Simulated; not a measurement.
# LaRu2Si2 (I4/mmm): La, Y sharing one sublattice, part 3 of 3

Aim: share the 5 La sites of a supercell of LaRu2Si2 (I4/mmm) at random among La, Y, relax, and compare with the pure end members.

DFT PBE, scalar-relativistic, plane waves, PAW. Earlier steps stand in the parts before.

### 5 The log goes on: 2 La, 3 Y on the 5 sites of La, cell and atoms relaxed

Output, continued:

```text
  atom  20  Si    -0.00607274    -0.01024006     0.00044806
  atom  21  Si    -0.00775024     0.01039089    -0.00834921
  atom  22  Si    -0.00439458     0.00323746     0.00393146
  atom  23  Si    -0.00845924     0.00717609    -0.01194949
  atom  24  Si    -0.00688717    -0.00626190     0.01641254
  atom  25  Si    -0.00137742     0.00546078     0.01192700
  max |Σ_I F_I| component: 5.97e-7 eV/Å
--- Stress (GPa, compression-positive) ---
        0.041950       0.013852      -0.011549
        0.013852       0.020157       0.037260
       -0.011549       0.037260       0.104895
  P = ⅓ Tr σ = 0.0557 GPa (0.557 kbar)
--- Band table (eV; the first three rows and the last of 36) ---
  k-point 0: bands = ["-57.5366", "-57.5325", "-57.5271", "-57.5239", "-57.5064", "-57.5055", "-57.5043", "-57.4985", "-57.4952", "-57.4895", "-27.9841", "-27.9837", "-27.9790", "-27.7169", "-27.7168", "-27.7133", "-27.7101", "-27.7054", "-27.6987", "-27.6737", "-27.6629", "-27.6616", "-27.6498", "-27.5794", "-27.5766", "-27.5749", "-27.5698", "-27.5362", "-27.5265", "-27.5221", "-27.5173", "-27.5162", "-27.5161", "-27.4962", "-27.4845", "-27.4792", "-27.4766", "-27.4617", "-27.4600", "-27.4567", "-27.4510", "-27.4484", "-27.4394", "-17.3783", "-17.3667", "-8.0415", "-8.0331", "-8.0180", "-8.0135", "-7.9970", "-7.9908", "-7.8974", "-7.8968", "-7.8963", "-1.4259", "-1.3445", "-1.3076", "-1.2257", "-1.2171", "-1.2137", "4.4678", "5.8924", "5.9647", "6.0550", "6.1211", "6.9139", "6.9161", "7.0304", "7.1126", "7.2449", "9.0966", "9.9244", "9.9700", "10.0846", "10.1205", "10.3910", "10.4290", "10.5023", "10.5599", "10.6892", "10.7085", "10.7647", "10.8039", "10.8662", "10.8717", "10.9171", "11.3699", "11.3883", "11.5323", "11.5957", "11.7108", "11.7114", "11.7244", "11.7281", "11.8997", "11.9228", "11.9511", "12.0773", "12.2336", "12.2510", "12.2855", "12.3159", "12.4001", "12.4047", "12.4594", "12.5402", "12.8168", "12.8323", "12.8371", "12.8432", "12.8500", "12.8825", "12.8978", "13.0617", "13.0631", "13.0976", "13.1037", "13.6330", "13.6359", "13.6501", "13.6678", "13.6840", "14.1125", "14.1281", "14.1302", "14.2548", "14.5349", "14.8471", "14.9007", "14.9495", "14.9690", "15.7277", "15.8270", "15.8732", "15.9705", "15.9818", "16.3596", "16.3771", "16.4151", "16.4184", "16.8345", "16.8414", "16.8761", "16.9015", "17.0337", "17.0373", "17.1830", "17.2470", "17.3318", "17.3455", "17.3667", "17.3714", "17.3849"]
  k-point 1: bands = ["-57.5360", "-57.5331", "-57.5267", "-57.5245", "-57.5070", "-57.5060", "-57.5028", "-57.4990", "-57.4942", "-57.4902", "-27.9842", "-27.9823", "-27.9799", "-27.7308", "-27.7146", "-27.7135", "-27.7114", "-27.7014", "-27.6942", "-27.6826", "-27.6679", "-27.6369", "-27.6252", "-27.6125", "-27.5937", "-27.5684", "-27.5555", "-27.5425", "-27.5316", "-27.5219", "-27.5197", "-27.5164", "-27.5042", "-27.4939", "-27.4850", "-27.4797", "-27.4776", "-27.4623", "-27.4605", "-27.4557", "-27.4519", "-27.4464", "-27.4404", "-17.3779", "-17.3671", "-8.0419", "-8.0329", "-8.0181", "-8.0132", "-7.9974", "-7.9907", "-7.8997", "-7.8962", "-7.8948", "-1.4281", "-1.3460", "-1.3092", "-1.2326", "-1.2201", "-1.2045", "4.6837", "5.8039", "5.8697", "5.9383", "6.0562", "6.7266", "6.9854", "7.1038", "7.1848", "7.3955", "9.3413", "9.6838", "10.0031", "10.0319", "10.1455", "10.1622", "10.2482", "10.4046", "10.5724", "10.5967", "10.7647", "10.8107", "10.9189", "10.9893", "11.0507", "11.2204", "11.2854", "11.2916", "11.5033", "11.5723", "11.6286", "11.6415", "11.6812", "11.7090", "11.7917", "11.8285", "11.8546", "11.9574", "12.1257", "12.2918", "12.3812", "12.4442", "12.4629", "12.4949", "12.5276", "12.6560", "12.6871", "12.7247", "12.7685", "12.9115", "13.0068", "13.0973", "13.1082", "13.1365", "13.1922", "13.2160", "13.2845", "13.3314", "13.3711", "13.5031", "13.7804", "13.8077", "14.0372", "14.0693", "14.2183", "14.3887", "14.5042", "14.7639", "14.7977", "14.9695", "15.1790", "15.3099", "15.4943", "15.6784", "15.9606", "16.0984", "16.3073", "16.3629", "16.5252", "16.5558", "16.6429", "16.7036", "16.7548", "16.9735", "17.0857", "17.1771", "17.2263", "17.2408", "17.2932", "17.3231", "17.3804", "17.3930", "17.4043"]
  k-point 2: bands = ["-57.5347", "-57.5346", "-57.5257", "-57.5256", "-57.5071", "-57.5065", "-57.5006", "-57.5006", "-57.4924", "-57.4918", "-27.9827", "-27.9821", "-27.9813", "-27.7309", "-27.7303", "-27.7136", "-27.7133", "-27.6936", "-27.6931", "-27.6699", "-27.6692", "-27.6204", "-27.6187", "-27.6145", "-27.6144", "-27.5661", "-27.5657", "-27.5419", "-27.5414", "-27.5177", "-27.5172", "-27.5069", "-27.5064", "-27.4902", "-27.4870", "-27.4799", "-27.4787", "-27.4630", "-27.4608", "-27.4544", "-27.4528", "-27.4435", "-27.4428", "-17.3774", "-17.3676", "-8.0423", "-8.0327", "-8.0180", "-8.0130", "-7.9978", "-7.9906", "-7.9010", "-7.8954", "-7.8945", "-1.4301", "-1.3485", "-1.3101", "-1.2393", "-1.2183", "-1.2001", "5.2147", "5.2438", "5.8570", "5.8601", "6.0066", "6.8367", "6.8863", "6.9931", "7.4366", "7.4538", "9.6917", "9.7199", "9.7895", "9.8134", "10.0186", "10.1233", "10.1510", "10.3750", "10.4064", "10.6824", "10.8612", "10.8732", "10.9554", "11.1871", "11.1878", "11.2673", "11.2969", "11.4500", "11.4903", "11.4938", "11.5359", "11.6042", "11.6056", "11.6693", "11.7634", "11.7701", "11.8060", "11.8688", "11.9031", "11.9453", "12.2742", "12.5004", "12.5325", "12.6873", "12.6878", "12.7041", "12.7226", "12.8123", "12.8444", "12.8886", "12.9810", "13.0502", "13.1420", "13.1671", "13.2279", "13.2499", "13.6715", "13.6830", "13.7118", "13.7798", "13.7880", "13.8037", "13.8301", "13.9401", "13.9559", "14.2252", "14.2857", "14.3276", "14.9904", "15.0613", "15.1320", "15.2734", "15.4336", "15.7476", "15.7678", "16.0352", "16.0468", "16.3888", "16.3942", "16.4839", "16.5024", "16.6411", "16.7720", "16.8746", "16.9983", "17.1828", "17.2601", "17.2661", "17.3084", "17.3386", "17.3796", "17.3855", "17.4102"]
  k-point 35: bands = ["-57.5366", "-57.5325", "-57.5271", "-57.5239", "-57.5064", "-57.5055", "-57.5043", "-57.4985", "-57.4952", "-57.4895", "-27.9865", "-27.9795", "-27.9790", "-27.7225", "-27.7167", "-27.7139", "-27.7133", "-27.7086", "-27.7014", "-27.6687", "-27.6596", "-27.6590", "-27.6474", "-27.5796", "-27.5769", "-27.5750", "-27.5697", "-27.5360", "-27.5263", "-27.5221", "-27.5174", "-27.5163", "-27.5162", "-27.4882", "-27.4860", "-27.4822", "-27.4772", "-27.4621", "-27.4606", "-27.4598", "-27.4504", "-27.4476", "-27.4393", "-17.3764", "-17.3685", "-8.0423", "-8.0339", "-8.0182", "-8.0142", "-7.9966", "-7.9896", "-7.9055", "-7.8933", "-7.8926", "-1.4356", "-1.3455", "-1.3136", "-1.2552", "-1.2212", "-1.1843", "5.5477", "5.5964", "5.7014", "5.7655", "5.8331", "5.9450", "7.4712", "7.4756", "7.5262", "7.5601", "9.2855", "9.3688", "9.3980", "9.5314", "9.5318", "10.5735", "10.6329", "10.6499", "10.6812", "10.7018", "10.7521", "10.7648", "10.8032", "10.8547", "10.8703", "10.9351", "11.2437", "11.3280", "11.3972", "11.4371", "11.5866", "11.5869", "11.6580", "11.7141", "11.8638", "11.8859", "11.8975", "11.9044", "11.9059", "12.1784", "12.3609", "12.3668", "12.8172", "12.8180", "12.8639", "12.8879", "12.9451", "12.9716", "13.0996", "13.1068", "13.1307", "13.1414", "13.1571", "13.1652", "13.2277", "13.2304", "13.2478", "13.2563", "13.2722", "13.2959", "13.3863", "13.5023", "14.3791", "14.5335", "14.6311", "14.6360", "14.6431", "14.6571", "14.7650", "14.8285", "14.8556", "15.0061", "15.1002", "15.8355", "15.8686", "16.0223", "16.0284", "16.0649", "16.0722", "16.5614", "16.6205", "16.6924", "16.7010", "16.9385", "17.1333", "17.1767", "17.1933", "17.2792", "17.2928", "17.2976", "17.3968", "17.3978", "17.4133"]
--- Relaxed structure (3 steps of the walk, 3 accepted, 1 SCFs on fresh bases) ---
  F+E_penalty+E_count = -89213.21300398 eV   max|allowed force component| = 1.834e-2 eV/Å   (the final SCF, on the basis selected at the relaxed cell)
  cell:  # Å, volume = 429.8746 Å³
    - [-2.099814347422764, -6.308070261794257, 4.864944888211883]
    - [-6.307382970996037, 2.1056487987307864, -4.864541445874247]
    - [6.306465715018974, -2.1028780813063643, -4.8621616217093475]
  atoms:
    - { symbol: La, position: [0.8001288633614644, 0.6003614814253024, 0.19956112329003298] }
    - { symbol: Y, position: [0.4000233564137321, 0.800548006223263, 0.5995336720335636] }
    - { symbol: La, position: [0.600459799363817, 0.20061601832990855, 0.3999826799468433] }
    - { symbol: Y, position: [0.20029348363313418, 0.4006010087696601, 0.7999093911969584] }
    - { symbol: Y, position: [0.0004492638891844508, 0.0004882162386704971, 0.0003180120499398274] }
    - { symbol: Ru, position: [0.49922825130498444, 0.24968526555796294, 0.7501968237810384] }
    - { symbol: Ru, position: [0.10123880070887246, 0.44847238824580504, 0.14773105555223276] }
    - { symbol: Ru, position: [0.29929113674756774, 0.8474987545360433, 0.9469293214371386] }
    - { symbol: Ru, position: [0.9015463810766755, 0.051887245465621346, 0.3502253964205484] }
    - { symbol: Ru, position: [0.7003195293858676, 0.6555559903096115, 0.5548973647075861] }
    - { symbol: Ru, position: [0.7004550275793976, 0.14552780038146046, 0.044928862181541074] }
    - { symbol: Ru, position: [0.29934692751274133, 0.3526253151730563, 0.45209252646360043] }
    - { symbol: Ru, position: [0.49913962503136644, 0.7491697157758341, 0.2498004677948867] }
    - { symbol: Ru, position: [0.10135624202862198, 0.9537026974183138, 0.653029809071069] }
    - { symbol: Ru, position: [0.9014160380725329, 0.5515741889687837, 0.8496978703445068] }
    - { symbol: Si, position: [0.8009759811610084, 0.23328447813288297, 0.8316813872794615] }
    - { symbol: Si, position: [0.4002224215833316, 0.434484954317776, 0.23557848328165024] }
    - { symbol: Si, position: [0.5994534201896279, 0.8316733613717162, 0.03206002294660504] }
    - { symbol: Si, position: [0.20039171491565946, 0.03561943563984703, 0.4350791207608451] }
    - { symbol: Si, position: [0.00018914007505494335, 0.6363248980134077, 0.633835865994235] }
    - { symbol: Si, position: [0.8011967353258486, 0.969383640762159, 0.5681354297896075] }
    - { symbol: Si, position: [0.4003992942670651, 0.16476791421218182, 0.9660624287812367] }
    - { symbol: Si, position: [0.5996569147005159, 0.5678489692509427, 0.7681064510797985] }
    - { symbol: Si, position: [0.2002632637607323, 0.7653970619172423, 0.16487943942411704] }
    - { symbol: Si, position: [0.0004949381111947957, 0.3667214359625456, 0.36439160479095684] }
```

Wall time 3 min (8 threads of Arm Neoverse V2, shared host); peak memory 3.8 GiB.

The steps of the relaxation:

| step | energy from step 1 (eV/cell) | largest force component (eV/Å) | pressure (GPa) | volume (Å³) |
| --- | --- | --- | --- | --- |
| 1 | 0.0000 | 0.9125 | 1.47 | 430.80 |
| 2 | -0.2743 | 0.2769 | 0.39 | 430.38 |
| 3 | -0.3140 | 0.0184 | 0.06 | 429.87 |
| 4 | -0.3137 | 0.0183 | 0.06 | 429.87 |

Step 1 is the start. Step 4 repeats the geometry before on a plane-wave basis chosen anew for that cell, so the energy can jump there without any move; the table keeps such jumps.

| input's cell | before | after | change |
| --- | --- | --- | --- |
| a (Å) | 8.243 | 8.238 | -0.1 % |
| b (Å) | 8.243 | 8.239 | -0.1 % |
| c (Å) | 8.243 | 8.236 | -0.1 % |
| α (°) | 107.46 | 107.63 | +0.17° |
| β (°) | 110.49 | 110.38 | -0.11° |
| γ (°) | 110.49 | 110.44 | -0.05° |
| volume (Å³/atom) | 17.23 | 17.19 | -0.2 % |

The atom that moved most is Si25, by 0.09 Å, apart from the change of the cell.

Result: free energy -89213.213 eV, no gap on the mesh.

Density in a lattice plane of the grid's cell (edges 8.24 and 8.24 Å, at 0.000 of the third edge), which holds Y and Si.

Ten even steps from ' ' (0.08 e/Å³) to '@' (3.62 e/Å³):
```
@@**::                    ..==**--..      ..++@@
--..                    ..==@@%%--..        ::--
                        ..==++==..              
                          ......                
                            ....                
..                                        ......
..                                  ......--++==
..                                ......--##@@==
                                      ..::++==..
    ......                              ......  
  ..==**--..                                    
..==@@%%--......                                
..==++==......                                  
........                                        
                  ....                          
                  ......                        
                ..--++--..                      
----::        ..--##%%==..                    ..
@@@@++..      ..--**==..                    ::**
%%@@++..        ......      ......        ..++@@
```
Columns run along the first of these edges and rows up along the second, over one cell in 24 and 20 even steps from the bottom left corner. Atoms in the plane (fractional): Y at (0.00, 0.00), Si at (0.64, 0.63), Si at (0.37, 0.36).

ELF in the same plane.

Ten even steps from '0' (0.06) to '9' (0.85):
```
997103455443225642220599
951013566652257642210279
100122344432255422220001
233321111222222344321111
345431000023345765543222
346530000013677433652222
345531000014763324742355
245532100125763327633675
243222333457997577523552
321222356789998765322212
225642477579975322222234
257643673336852000012454
355424742436730001101454
322224642477520011001454
322234556764321010001454
211112344322221100001233
110002222354223332221100
997201223675224555531015
999502224652244455430179
389503333322322333320498
```
Columns run along the first of these edges and rows up along the second, over one cell in 24 and 20 even steps from the bottom left corner. Atoms in the plane (fractional): Y at (0.00, 0.00), Si at (0.64, 0.63), Si at (0.37, 0.36).

Both are smooth fields of the valence electrons: close to the nuclei they are not physical.

The highest ELF values outside the cores: 0.85 on the Si–Si line, 1.1 Å from Si; 0.72 beside Si, off the lines to its neighbours, 1.0 Å from Si; 0.72 on the Si–Ru line, 0.9 Å from Si.

### 6 The mixed cells side by side

What follows sums up all 3 parts.

End members: La 17.964 Å³/atom, Y 16.753 Å³/atom.

| sites taken | mixing energy (meV/site) | volume (Å³/atom) | excess volume | gap on the mesh (eV) | cell moment (μB) |
| --- | --- | --- | --- | --- | --- |
| 4 La, 1 Y | 26.1 | 17.717 | -0.03 % | metal | 0.0 |
| 2 La, 3 Y | 35.0 | 17.195 | -0.25 % | metal | 0.0 |

Mixing costs 26 to 35 meV per mixed site. Ideal entropy of mixing would balance the largest value at about 600 K. The volume departs from the straight line by -0.2 % at most in the cells shown. Each cell is one random arrangement in a small cell. Spin–orbit coupling is left out.
